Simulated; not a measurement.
What DFT gives for MoF3

```
Mo F
1.0
     4.08400    0.00000    0.00000
     0.00000    4.08400    0.00000
     0.00000    0.00000    4.08400
Mo F
1 3
Direct
  0.00000 0.00000 0.00000
  0.50000 0.00000 0.00000
  0.00000 0.50000 0.00000
  0.00000 0.00000 0.50000
```

Single point with PBE, with U_eff = 3.55 eV on Mo d (all-electron-ortho-atomic projectors), spin-orbit coupling. Cutoff 420 eV, PAW datasets, 6×6×6 Γ-centred k mesh, gaussian filling (width 0.0124 eV).

The state carries no moments; the state need not be the lowest.

**Question.** How is the charge shared?

**Answer.** Bader charges in e: Mo +2.13, F -0.71. In the mean Mo gives up most and F takes most.

**Question.** Is there a gap?

**Answer.** It is a metal, with about 1.9 states/eV a cell as the mean within 0.25 eV of the Fermi level, mostly Mo d (79 %) and F p (19 %).

**Question.** Is the cell too large or too small?

**Answer.** The pressure is 2.4 GPa (compression positive), so with the atoms held at these fractions the cell would first expand. The principal stresses 0.4, 3.4, 3.4 GPa differ, so its shape would change too.

Origin: a known structure type with other elements, at an estimated volume, so it need not be a known compound. Caveats: started without moments under time reversal, so no moment could form.

Cost: the run behind this (4 atoms in its input) took 3.1 min of wall time on 2 threads (processor not recorded). The program was a development build.
